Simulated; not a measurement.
# ThGe2Pd2, relaxed

Aim: in ThGe2Pd2, a structure type of another compound, with these elements put in, relax cell and atoms, then read levels, charges and fields where it ends.

Program: an electronic-structure code. Level of theory: DFT, r2SCAN, no spin polarisation, plane waves, PAW. These are calculated values, not measurements.

**1. The system as given**

Symmetry: I4/mmm, No. 139, tetragonal system. The conventional cell has a = 4.320 Å, b = 4.320 Å, c = 9.957 Å, α = 90.00°, β = 90.00°, γ = 90.00°. Ge (site symmetry 4mm) has 1 Ge at 2.49 Å and 4 Pd at 2.49 Å as nearest neighbours. Th (site symmetry 4/mmm) has 8 Pd at 3.30 Å and 10 Ge at 3.30 to 3.73 Å as nearest neighbours. Pd (site symmetry -4m2) has 4 Ge at 2.49 Å as nearest neighbours.

Structure file:

```xyz
5
Lattice="0.0000 4.3196 0.0000 4.3196 0.0000 0.0000 2.1598 2.1598 -4.9787" Properties=species:S:1:pos:R:3 pbc="T T T"
Ge    2.1598    2.1598   -1.2447
Ge    4.3196    4.3196   -3.7340
Th    0.0000    0.0000    0.0000
Pd    2.1598    4.3196   -2.4894
Pd    4.3196    2.1598   -2.4894
```

The first density is read from a saved solution for the starting cell.

**2. Relaxing**

input.yaml

```yaml
crystal:
  lattice:
    - [0.0, 4.31963, 0.0]
    - [4.31963, 0.0, 0.0]
    - [2.159815, 2.159815, -4.978723]
  atoms:
    - { symbol: Ge, position: [0.375, 0.375, 0.25] }
    - { symbol: Ge, position: [0.625, 0.625, 0.75] }
    - { symbol: Th, position: [0.0, 0.0, 0.0] }
    - { symbol: Pd, position: [0.75, 0.25, 0.5] }
    - { symbol: Pd, position: [0.25, 0.75, 0.5] }
  symmetry: { tolerance: 0.0003 }
kpoints:
  mp_grid: { grid: [6, 6, 6], shift: [0, 0, 0] }
magnetization:
  spin_polarized: false
scf:
  occupations: { method: gaussian, width: 0.043 }
  lower_state_search: "off"
hamiltonian:
  pseudopotentials: { kind: paw }
  xc: r2scan
basis:
  ecutwfc: 500
  fft_grid_basis: typed
relax:
  max_steps: 80
  cell: { p_target: 0.0 }
output:
  forces: true
  stress: true
  eigenvalues: true
  bader: true
  populations: true
  elf: true
  write_potential: true
  volumetric_format: npy
  dos:
    e_range: [-12, 8]
    de: 0.05
    projected: { site_lists: { Ge: [Ge], Pd: [Pd], Th: [Th] } }
checkpoint:
  read: saved_state
```

Launch:

```console
$ dft run input.yaml --threads 2 --pin off --max-ram 2560MiB --backend cpu --events-out ev --progress --plain --runs-dir out
```

What it wrote (excerpt; [...] marks lines left out):

```text
Warning: RAYON_NUM_THREADS=2 ignored (pool sized by the plan → 2); use --threads N
Th: projections on atomic orbitals take those of the free atom [Xe 4f14 5d10] 5f0 6s2 6p6 6d2 7s2, of charge +0.00 (hamiltonian.pseudopotentials.projection_atoms); the dataset's partial waves leave at most 9.8e-5 of an orbital's norm unspanned inside its sphere
[...]
Pseudopotentials: kind: paw
Pseudopotential: Ge, paw, valence charge 14, recommended cutoff 500 eV (meta_gga), Ge.paw
Pseudopotential: Th, paw, valence charge 12, recommended cutoff 500 eV (meta_gga), Th.paw
Pseudopotential: Pd, paw, valence charge 18, recommended cutoff 500 eV (meta_gga), Pd.paw
Functional definition: r2SCAN
[...]
Crystal: 5 atoms, lattice volume = 92.899 Å³
Basis set: ecut = 500 eV, 2339 PW (Γ), exchange–correlation on 128×128×180 points (64 copies of the dense FFT grid, shifted against one another)
Bands: 46, of which v1, the nominal top of the filled ones, is band 38 counted from 1 (37 counted from 0)
Symmetry: 16 space group operations
Space group: I4/mmm (ITA 139), of the structure as read, at distance tolerance 1.4e-3 Å
k-points: 30 of 216
[...]
SCF iter   1: F=-35826.009403 eV  HF=-35826.008234 eV  |F-HF|=1.17e-3  |Δ(HF+E_count)|=         —  Δρ=1.22e-3  dr2=4.23e-4  dr2_τ=1.23e-3  ethr=5.58e-7  ⟨swp⟩=2.9  Hψ=8099  notcnv=0
[...]
relax step   1: F+E_penalty+E_count = -35826.00955143 eV  Δ(F+E_penalty+E_count) = +0.000e0 eV  max|allowed force component| = 5.207e-1 eV/Å  Δτ_max = 0.0000 Å  P = +3.418 GPa  Ω = 92.899 Å³  (7 SCF iters, dr2 threshold 1.00e-7 eV, accepted)
[...]
relax step   3: F+E_penalty+E_count = -35826.04587744 eV  Δ(F+E_penalty+E_count) = -9.758e-3 eV  max|allowed force component| = 4.859e-2 eV/Å  Δτ_max = 0.0126 Å  P = -0.062 GPa  Ω = 94.787 Å³  energy of the carried Pulay correction = -1.591e-3 eV  (7 SCF iters, dr2 threshold 5.00e-7 eV, accepted)
[...]
relax step   4: F+E_penalty+E_count = -35826.04790100 eV  Δ(F+E_penalty+E_count) = -2.024e-3 eV  max|allowed force component| = 6.690e-2 eV/Å  Δτ_max = 0.0161 Å  P = +0.451 GPa  Ω = 94.301 Å³  energy of the carried Pulay correction = -1.185e-3 eV  (7 SCF iters, dr2 threshold 3.39e-7 eV, accepted)
[...]
```

**3. The log goes on**

Output, continued:

```text
SCF iter   1: F=-35826.046520 eV  HF=-35826.046976 eV  |F-HF|=4.56e-4  |Δ(HF+E_count)|=         —  Δρ=1.08e-3  dr2=2.49e-3  dr2_τ=1.13e-3  ethr=3.25e-6  ⟨swp⟩=2.7  Hψ=6134  notcnv=0
preconditioner: auto → Kerker (q_TF=auto, 2.631 Å⁻¹)  [metal: Δε(μ)=0.011 eV  Ē_g=14.713 eV  σ=0.043 eV  W_gap=0.14  n_scr=32 (ndim 8)  ℏωp=29.1 eV  f_vac=0.000  D(μ)=4.07/eV (n_scr^D=32)]
SCF iter   2: F=-35826.048367 eV  HF=-35826.048540 eV  |F-HF|=1.74e-4  |Δ(HF+E_count)|=   1.56e-3  Δρ=5.27e-4  dr2=3.17e-4  dr2_τ=4.19e-5  ethr=3.25e-6  ⟨swp⟩=2.0  Hψ=1964  notcnv=0
SCF iter   3: F=-35826.048406 eV  HF=-35826.048519 eV  |F-HF|=1.13e-4  |Δ(HF+E_count)|=   2.14e-5  Δρ=2.61e-4  dr2=1.68e-4  dr2_τ=3.62e-6  ethr=4.17e-7  ⟨swp⟩=2.1  Hψ=2440  notcnv=0
SCF iter   4: F=-35826.048497 eV  HF=-35826.048499 eV  |F-HF|=1.66e-6  |Δ(HF+E_count)|=   1.98e-5  Δρ=7.54e-5  dr2=5.98e-6  dr2_τ=1.90e-7  ethr=2.21e-7  ⟨swp⟩=2.0  Hψ=1830  notcnv=0
SCF iter   5: F=-35826.048499 eV  HF=-35826.048499 eV  |F-HF|=3.41e-7  |Δ(HF+E_count)|=   3.15e-7  Δρ=2.27e-5  dr2=6.71e-7  dr2_τ=2.27e-8  ethr=7.87e-9  ⟨swp⟩=2.0  Hψ=2250  notcnv=0
SCF iter   6: F=-35826.048499 eV  HF=-35826.048499 eV  |F-HF|=7.03e-8  |Δ(HF+E_count)|=   5.33e-8  Δρ=1.09e-5  dr2=1.20e-7  dr2_τ=4.51e-9  ethr=6.58e-10  ⟨swp⟩=10.5  Hψ=11326  notcnv=0
SCF 5 converged in 6 iterations: F = -35826.048499 eV  dr2 = 1.20e-7
relax step   5: F+E_penalty+E_count = -35826.04849935 eV  Δ(F+E_penalty+E_count) = -5.984e-4 eV  max|allowed force component| = 2.820e-3 eV/Å  Δτ_max = 0.0061 Å  P = +0.079 GPa  Ω = 94.600 Å³  energy of the carried Pulay correction = -1.436e-3 eV  (6 SCF iters, dr2 threshold 5.00e-7 eV, accepted)
Crystal: 5 atoms, lattice volume = 94.647 Å³
iter 1 solved again at ethr=4.41e-8 eV; its pass at ethr=3.10e-3 eV (dr2=3.35e-5 eV) is discarded
SCF iter   1: F=-35826.048464 eV  HF=-35826.048423 eV  |F-HF|=4.04e-5  |Δ(HF+E_count)|=         —  Δρ=1.55e-4  dr2=3.35e-5  dr2_τ=4.71e-5  ethr=4.41e-8  ⟨swp⟩=2.0  Hψ=5804  notcnv=0
preconditioner: auto → Kerker (q_TF=auto, 2.630 Å⁻¹)  [metal: Δε(μ)=0.019 eV  Ē_g=14.701 eV  σ=0.043 eV  W_gap=0.24  n_scr=32 (ndim 8)  ℏωp=29.1 eV  f_vac=0.000  D(μ)=4.06/eV (n_scr^D=32)]
SCF iter   2: F=-35826.048491 eV  HF=-35826.048491 eV  |F-HF|=6.11e-7  |Δ(HF+E_count)|=   6.80e-5  Δρ=6.96e-5  dr2=2.69e-6  dr2_τ=1.03e-6  ethr=4.41e-8  ⟨swp⟩=2.0  Hψ=2457  notcnv=0
SCF iter   3: F=-35826.048492 eV  HF=-35826.048492 eV  |F-HF|=2.30e-8  |Δ(HF+E_count)|=   1.92e-7  Δρ=3.63e-5  dr2=8.74e-7  dr2_τ=4.15e-8  ethr=3.53e-9  ⟨swp⟩=2.0  Hψ=1711  notcnv=0
SCF iter   4: F=-35826.048492 eV  HF=-35826.048492 eV  |F-HF|=1.09e-8  |Δ(HF+E_count)|=   2.03e-7  Δρ=6.79e-6  dr2=4.78e-8  dr2_τ=1.75e-9  ethr=6.80e-11  ⟨swp⟩=7.0  Hψ=9834  notcnv=0
SCF 6 converged in 4 iterations: F = -35826.048492 eV  dr2 = 4.78e-8
relax step   6: F+E_penalty+E_count = -35826.04849175 eV  Δ(F+E_penalty+E_count) = +7.601e-6 eV  max|allowed force component| = 2.544e-4 eV/Å  Δτ_max = 0.0002 Å  P = +0.004 GPa  Ω = 94.647 Å³  energy of the carried Pulay correction = -1.475e-3 eV  (4 SCF iters, dr2 threshold 5.17e-8 eV, accepted)
Initial wavefunctions: pseudopotential atomic-orbital guess (no wavefunctions were taken with the density)
iter 1 solved again at ethr=5.87e-9 eV; its pass at ethr=3.10e-3 eV (dr2=4.46e-6 eV) is discarded
SCF iter   1: F=-35826.050090 eV  HF=-35826.050028 eV  |F-HF|=6.22e-5  |Δ(HF+E_count)|=         —  Δρ=1.24e-4  dr2=1.34e-6  dr2_τ=8.08e-6  ethr=5.87e-9  ⟨swp⟩=4.4  Hψ=9440  notcnv=0
preconditioner: auto → Kerker (q_TF=auto, 2.630 Å⁻¹)  [metal: Δε(μ)=0.019 eV  Ē_g=14.700 eV  σ=0.043 eV  W_gap=0.24  n_scr=32 (ndim 8)  ℏωp=29.1 eV  f_vac=0.000  D(μ)=4.05/eV (n_scr^D=32)]
SCF iter   2: F=-35826.050090 eV  HF=-35826.050073 eV  |F-HF|=1.69e-5  |Δ(HF+E_count)|=   4.54e-5  Δρ=6.38e-5  dr2=4.27e-7  dr2_τ=6.41e-7  ethr=1.76e-9  ⟨swp⟩=2.0  Hψ=2456  notcnv=0
SCF iter   3: F=-35826.050090 eV  HF=-35826.050090 eV  |F-HF|=9.55e-8  |Δ(HF+E_count)|=   1.69e-5  Δρ=1.02e-5  dr2=6.80e-8  dr2_τ=1.88e-8  ethr=5.62e-10  ⟨swp⟩=2.0  Hψ=2454  notcnv=0
SCF iter   4: F=-35826.050090 eV  HF=-35826.050090 eV  |F-HF|=7.37e-9  |Δ(HF+E_count)|=   1.39e-7  Δρ=3.18e-6  dr2=3.59e-9  dr2_τ=1.01e-9  ethr=8.94e-11  ⟨swp⟩=2.0  Hψ=2262  notcnv=0
SCF iter   5: F=-35826.050090 eV  HF=-35826.050090 eV  |F-HF|=1.46e-11  |Δ(HF+E_count)|=   8.69e-9  Δρ=4.52e-7  dr2=1.78e-10  dr2_τ=2.94e-11  ethr=4.72e-12  ⟨swp⟩=2.0  Hψ=2459  notcnv=0
SCF iter   6: F=-35826.050090 eV  HF=-35826.050090 eV  |F-HF|=2.91e-11  |Δ(HF+E_count)|=  1.16e-10  Δρ=2.83e-7  dr2=6.41e-11  dr2_τ=7.24e-12  ethr=1.00e-12  ⟨swp⟩=6.8  Hψ=6581  notcnv=0
SCF iter   7: F=-35826.050090 eV  HF=-35826.050090 eV  |F-HF|=0.00e0  |Δ(HF+E_count)|=  5.82e-11  Δρ=9.05e-8  dr2=1.14e-11  dr2_τ=9.64e-13  ethr=1.00e-12  ⟨swp⟩=6.0  Hψ=6175  notcnv=0
SCF 7 converged in 7 iterations: F = -35826.050090 eV  dr2 = 1.14e-11
relax step   7: F+E_penalty+E_count = -35826.05009009 eV  Δ(F+E_penalty+E_count) = -1.598e-3 eV  max|allowed force component| = 2.778e-4 eV/Å  Δτ_max = 0.0000 Å  P = +0.010 GPa  Ω = 94.647 Å³  stress off target by 2.24e-2 GPa  SCF on the basis re-selected at this cell (its energy is not comparable with the rows above)  (7 SCF iters)
basis re-selected at this cell: Δ(F+E_penalty+E_count) = -1.598e-3 eV, ΔP = +0.006 GPa vs the last step (what re-selecting the basis moved, of the pressure what is left beyond the Pulay correction that the steps carried, after the strain that the cell walked since its last selection, with what the two solves' SCF thresholds leave and, on support functions, any second-order correction that the steps lacked; it is no measure of the basis error at this ecutwfc). This SCF's stress stands 2.24e-2 GPa from its target on what of the cell is left free (relax.cell.stress_tol is 5.00e-2 GPa) and its largest allowed force component is 2.78e-4 eV/Å (relax.f_tol is 1.00e-2 eV/Å): within both
SCF converged after 7 iterations
Free energy (F): -35826.050090 eV
Harris-Foulkes:  -35826.050090 eV  (|F-HF|=0.00e0)
Internal energy: -35826.046340 eV  (E = F + TS)
E sigma→0 (E₀):  -35826.048215 eV
Entropy (-TS):   -0.003750 eV (-0.750 meV/atom)
Fermi energy:    16.246961 eV
--- Per-component energies (eV) ---
  E_band       = -563.817128
  E_kinetic    = 1479.738878
  E_local      = -9673.585582  (includes V_loc(G=0)·N_el)
  E_nonlocal   = 1429.781393
  E_hartree    = 4169.980772
  E_xc         = -834.518861
  E_vxc        = -801.726907  (∫ρ·V_xc dr)
  E_paw        = -23688.003447  (= ΣΔE_a)
  E_vpaw       = -1390.690978  (= ΣTr[D̂ρ^β])
  E_aug_tail   = 0.000247  (compensation charges beyond the density's cutoff)
  E_vtau       = 52.704067  (kinetic-family band-sum trace: ∫τ·v_τ [+ j·A + Jᵃ·Aᵃ] dr)
  E_ewald      = -8706.511833
  E_core_change = -2.927905  (= ΣΔE_core)
  E_smearing   = -0.003750  (= −TS)
  E_closure    = 0.000000  (closes the sum)
  Σ components = -35826.050090   (vs F -35826.050090, Δ=0.00e0)
--- Forces (eV/Å), atoms counted from 1 ---
  atom   1  Ge     0.00000000     0.00000000     0.00027783
  atom   2  Ge    -0.00000000     0.00000000    -0.00027783
  atom   3  Th    -0.00000000     0.00000000     0.00000000
  atom   4  Pd     0.00000000     0.00000000    -0.00000000
  atom   5  Pd    -0.00000000     0.00000000     0.00000000
  max |Σ_I F_I| component: 6.94e-18 eV/Å
--- Stress (GPa, compression-positive) ---
        0.003740       0.000000       0.000000
        0.000000       0.003740       0.000000
        0.000000       0.000000       0.022363
  P = ⅓ Tr σ = 0.0099 GPa (0.099 kbar)
--- Band table (eV; the first three rows and the last of 30) ---
  k-point 0: bands = ["-70.9672", "-70.9574", "-35.9072", "-35.8948", "-35.8948", "-35.8919", "-35.8235", "-35.8235", "-24.8697", "-8.9213", "-8.8336", "-8.8336", "-8.7553", "-8.7500", "-8.7455", "-8.7362", "-8.7362", "-8.7321", "-8.6862", "-2.3879", "-2.2695", "-2.2695", "4.5674", "7.8274", "9.9195", "11.4312", "11.4312", "11.6434", "13.0141", "13.0141", "13.1745", "13.2501", "13.7438", "13.8822", "14.5854", "14.5854", "14.7474", "15.1998", "16.6477", "16.6477", "17.9677", "18.3377", "18.5612", "18.6920", "18.6920", "18.9351"]
  k-point 1: bands = ["-70.9672", "-70.9574", "-35.9072", "-35.8948", "-35.8948", "-35.8919", "-35.8235", "-35.8235", "-24.8694", "-8.9214", "-8.8339", "-8.8339", "-8.7564", "-8.7491", "-8.7444", "-8.7358", "-8.7358", "-8.7330", "-8.6857", "-2.4079", "-2.2682", "-2.2682", "4.7289", "7.5100", "10.1983", "11.3768", "11.3768", "11.6474", "12.7603", "12.9316", "12.9316", "12.9477", "13.8816", "14.2671", "14.6685", "14.6685", "14.7473", "15.5710", "16.9939", "16.9939", "17.9306", "18.3579", "18.5362", "18.7210", "18.7210", "18.8781"]
  k-point 2: bands = ["-70.9672", "-70.9574", "-35.9073", "-35.8948", "-35.8948", "-35.8919", "-35.8235", "-35.8235", "-24.8688", "-8.9218", "-8.8346", "-8.8346", "-8.7583", "-8.7470", "-8.7426", "-8.7352", "-8.7352", "-8.7351", "-8.6849", "-2.4471", "-2.2657", "-2.2657", "5.1096", "7.0007", "10.4265", "11.2815", "11.2815", "11.6555", "12.2403", "12.6180", "12.7530", "12.7530", "13.8803", "14.7472", "14.9205", "14.9205", "15.3512", "16.2326", "17.6909", "17.6909", "17.8200", "18.3850", "18.4169", "18.7473", "18.8415", "18.8415"]
  k-point 29: bands = ["-70.9622", "-70.9622", "-35.9034", "-35.9033", "-35.8992", "-35.8992", "-35.8167", "-35.8167", "-24.8537", "-8.9208", "-8.8404", "-8.8384", "-8.7528", "-8.7468", "-8.7405", "-8.7403", "-8.7380", "-8.7372", "-8.6826", "-2.5252", "-2.5124", "-2.3294", "5.5660", "8.0157", "10.6147", "10.8042", "12.2736", "12.4316", "12.5049", "12.5421", "12.5733", "12.6039", "13.4621", "13.4698", "13.6804", "14.4244", "14.7396", "15.4564", "15.4814", "17.8073", "18.0223", "18.1429", "18.3564", "18.3665", "18.5626", "18.6327"]
--- Relaxed structure (6 steps of the walk, 6 accepted, 1 SCFs on fresh bases) ---
  F+E_penalty+E_count = -35826.05009009 eV   max|allowed force component| = 2.778e-4 eV/Å   (the final SCF, on the basis selected at the relaxed cell)
  cell:  # Å, volume = 94.6474 Å³
    - [0.0, 4.306802672745506, 0.0]
    - [4.306802672745506, 0.0, 0.0]
    - [2.153401336372753, 2.153401336372753, -5.102682193466092]
  atoms:
    - { symbol: Ge, position: [0.3794799032185509, 0.3794799032185509, 0.2410401935628982] }
    - { symbol: Ge, position: [0.620520096781449, 0.620520096781449, 0.7589598064371019] }
    - { symbol: Th, position: [6.968547862481234e-20, 6.968547862481233e-20, -1.3937095724962466e-19] }
    - { symbol: Pd, position: [0.75, 0.24999999999999994, 0.5000000000000001] }
    - { symbol: Pd, position: [0.24999999999999994, 0.75, 0.5000000000000001] }
--- Löwdin populations: 5 sites ---
  site symbol       q [e]
     0     Ge     14.6490
     1     Ge     14.6490
     2     Th     11.8234
     3     Pd     17.2647
     4     Pd     17.2647
  spilling = 0.004595 (of n_electrons = 76.000000)
--- Bader charges: 5 sites ---
  site symbol  charge [e]  shift [e]
     0     Ge     -0.2969     0.0005
     1     Ge     -0.2968     0.0005
     2     Th      1.8792     0.0000
     3     Pd     -0.6427     0.0005
     4     Pd     -0.6428     0.0005
  estimated error of the sums over rays = 9.4e-4 e
```

Wall time 1.8 min (2 threads of Arm Neoverse V1, shared host); peak memory 0.69 GiB.

Step by step:

```tsv
step	energy from step 1 (eV/cell)	largest force component (eV/Å)	pressure (GPa)	volume (Å³)
1	0.0000	0.5207	3.42	92.90
2	-0.0266	0.0986	-1.57	95.93
3	-0.0363	0.0486	-0.06	94.79
4	-0.0383	0.0669	0.45	94.30
5	-0.0389	0.0028	0.08	94.60
6	-0.0389	0.0003	0.00	94.65
7	-0.0405	0.0003	0.01	94.65
```

Step 1 is the start. Step 7 repeats the geometry before on a plane-wave basis chosen anew for that cell, so the energy can jump there without any move; the table keeps such jumps.

| input's cell | before | after | change |
| --- | --- | --- | --- |
| a (Å) | 4.320 | 4.307 | -0.3 % |
| b (Å) | 4.320 | 4.307 | -0.3 % |
| c (Å) | 5.841 | 5.942 | +1.7 % |
| α (°) | 68.30 | 68.75 | +0.45° |
| β (°) | 68.30 | 68.75 | +0.45° |
| volume (Å³/atom) | 18.58 | 18.93 | +1.9 % |

The largest move, 0.05 Å, apart from the change of the cell, is shared by several atoms, Ge1 among them.

**4. Total and projected density of states**

Counts of states in windows (eV from the Fermi level; tetrahedra), total and projected:

```tsv
from	to	total	Ge s	Ge p	Pd d	Th d	Th f
-7.0	-6.0	0.03	0.00	0.01	0.01	0.00	0.00
-6.0	-5.0	3.05	0.02	1.17	1.37	0.21	0.02
-5.0	-4.0	6.14	0.03	1.29	4.27	0.37	0.05
-4.0	-3.0	8.23	0.07	0.85	6.72	0.35	0.08
-3.0	-2.0	4.46	0.10	0.52	3.48	0.17	0.06
-2.0	-1.0	2.56	0.09	0.85	0.86	0.52	0.08
-1.0	0.0	3.53	0.08	0.97	1.29	0.82	0.20
0.0	1.0	1.79	0.05	0.44	0.35	0.47	0.38
1.0	2.0	4.42	0.08	0.29	0.24	0.72	2.86
```

The bands computed are complete only to about 2.3 eV above the Fermi level.

**5. Charges**

By element, from the tables in the log (a charge is positive for electrons lost): Löwdin charges also hold the electrons that the projection spills.

```tsv
element	atoms	Bader charge (e)	Bader volume (Å³)	Löwdin charge (e)
Ge	2	-0.30	17.4	-0.65
Th	1	+1.88	22.6	+0.18
Pd	2	-0.64	18.6	+0.73
```

Löwdin charges rest on a small set of atomic orbitals that misses 0.5 % of the electrons, so they need not add up to the cell's charge and can differ from Bader's even in sign.

**6. Maps of the fields**

Maps in the plane spanned by a and b at height 0.500 along c (axes of the input's cell), one cell: a runs left to right (13 points from zero), b bottom to top (13 points), 90° apart. These are the smooth PAW fields, not the true ones near the nuclei.

Valence density. Ten steps from '0' (0.18 e/Å³) to '9' (13.60 e/Å³), finer at the low end (step k begins (100^(k/10) - 1)/99 of the way up):
```
0256531000000
1589963000000
2699984100000
2599973100000
1368752000000
0134321001100
0001100123431
1000000257863
2000001379995
2000001489996
1000000369985
0000000135652
0012210012210
```

ELF. Ten even steps from '0' (0.18) to '9' (0.56):
```
0168740012211
0698992023331
1881494134432
1794693034432
0499971023321
0024310000100
0001000013420
0123320179994
1234430396497
1234431494188
0133320299896
0112210047861
0001100001100
```

Atoms within 0.2 Å of the plane, in fractions of a and b: Pd at (0.75, 0.25), Pd at (0.25, 0.75).

At the density minimum on some short contacts:

```tsv
contact	length (Å)	minimum at (fraction)	density (e/Å³)	ELF
Ge1–Ge2	2.460	0.50	0.447	0.60
Ge1–Pd4	2.526	0.47	0.409	0.36
```

**7. Summary of results**

| quantity | value |
| --- | --- |
| moves | 5 |
| energy gained | 7.8 meV/atom |
| largest move | 0.05 Å (Ge) |
| space group (0.01 Å), before / after | I4/mmm / I4/mmm |
| cell | a = 4.307 Å, b = 4.307 Å, c = 5.942 Å, α = 68.75°, β = 68.75°, γ = 90.00° |
| volume | 18.93 Å³/atom (+1.9 %) |
| pressure at the end | 0.01 GPa |
| formation energy (elements from separate runs) | -0.84 eV/atom |
| character | metal |
| density of states, mean within 0.25 eV of the Fermi level | 2.4 per eV per cell |
| Bader charges | Ge -0.30, Th +1.88, Pd -0.64 e |

**Reading.** The volume grew by 1.9 %, and the largest move of an atom is 0.05 Å apart from the change of the cell; the energy fell by 7.8 meV per atom. With 16 symmetry operations imposed, the end may be a saddle point towards distortions that break them. It is a metal; within 0.25 eV of the Fermi level the density of states averages 2.4 per eV per cell, mostly Ge p (26 %), Th d (26 %) and Pd d (24 %). Against the elements' reference phases (Ge diamond, Th fcc, Pd fcc; separate runs with the same functional) the formation energy is -0.84 eV per atom, a bound cell by that test. By Bader's partition Th gives up most (+1.88 e) and Pd takes most (-0.64 e).
